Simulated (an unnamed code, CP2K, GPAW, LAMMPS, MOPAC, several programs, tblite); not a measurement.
# Na2BrF (ordering on rocksalt) from semi-empirical methods to plane-wave DFT

An ordered 4-atom cell of Na2BrF on the rocksalt lattice (R-3m), relaxed with r2SCAN in the unnamed code, was computed with several methods. Space group R-3m (No. 166), trigonal; conventional cell a = 3.760 Å, c = 18.385 Å, 18.76 Å³ an atom. F is surrounded by 6 Na at 2.49 Å; Br is surrounded by 6 Na at 2.85 Å; Na is surrounded by 3 F at 2.49 Å and 3 Br at 2.85 Å. Computed, not measured; no magnetism was allowed, and whether the structure is a known phase isn't checked.

```
F Br Na
1.0
     1.87997    1.08540    6.12842
    -1.87997    1.08540    6.12842
     0.00000   -2.17080    6.12842
F Br Na
1 1 2
Cartesian
  1.8800 1.0854 6.1284
  0.0000 0.0000 9.1926
  0.0000 0.0000 4.9151
  0.0000 0.0000 13.4702
```

Gaps and times are for a single point on this cell; volume and bulk modulus come from each method's own relaxation or energy curve at fixed shape, which is too stiff where a cell has free coordinates or axes. Times are rough, from shared hosts (AMD EPYC 9R45), and each method has its own mesh and cell size. A double dagger marks a value from a curve with shape and coordinates held. PM6 (MOPAC), PM7 (MOPAC), GFN1-xTB (tblite), GFN2-xTB (tblite) treat a cluster of cells at its zone centre, which samples few k points: where these miss a band edge, the gap comes out too large for that reason alone. Gaps from k meshes are read at a limited set of points (mesh, symmetry points, PBE's band edges), so each method's own least gap may be somewhat smaller. Force fields have no electrons; where one was fitted to this phase, its volume and modulus reflect the fit. xTB and the PM methods were fitted mostly to molecules, and can miss a solid's gap by electronvolts. Minimal bases can be far off for gaps. GLLB-SC's gap includes the derivative discontinuity. d marks a direct gap, i an indirect one (no mark: not told apart), a dash a value that wasn't computed or didn't pass its checks.

```csv
method,kind,gap (eV),own volume (Å³/atom),bulk modulus (GPa),atoms computed,processor time
ffield.eim (LAMMPS),force field,–,–,–,4,–
"light PBE (260 eV, its own mesh)",light plane-wave,3.15 d,–,–,4,0.53 s
PBE,semilocal,3.16 d,19.80,28‡,4,2.5 s
PM7 (MOPAC),semi-empirical,13.51,–,–,108,–
GFN1-xTB (tblite),tight binding,1.41,19.87‡,20‡,108,–
PM6 (MOPAC),semi-empirical,8.32,–,–,108,–
r2SCAN,semilocal,3.80 d,18.76,33‡,4,6 s
GFN2-xTB (tblite),tight binding,2.07,–,–,108,–
PBE/SZV (CP2K),small basis,2.52 d,–,–,4,–
GLLB-SC (GPAW),model potential,6.78,–,–,4,–
PBE/DZVP (CP2K),small basis,3.08 d,–,–,4,–
PBE/single zeta (GPAW),small basis,3.02 d,–,–,4,–
```

Against r2SCAN (3.80 eV) the nearest gap at the points sampled is that of PBE (-0.64 eV) and the farthest that of PM7 (MOPAC) (+9.71 eV). r2SCAN is only a yardstick of convenience: semilocal gaps usually lie below measured ones, which GLLB-SC and hybrids aim to mend.

Volumes against r2SCAN's: PBE +5.6 %.

The runs are scalar-relativistic, without spin-orbit coupling.

The PAW potentials are those of the set soft_1; totals can't be set beside those of other sets.
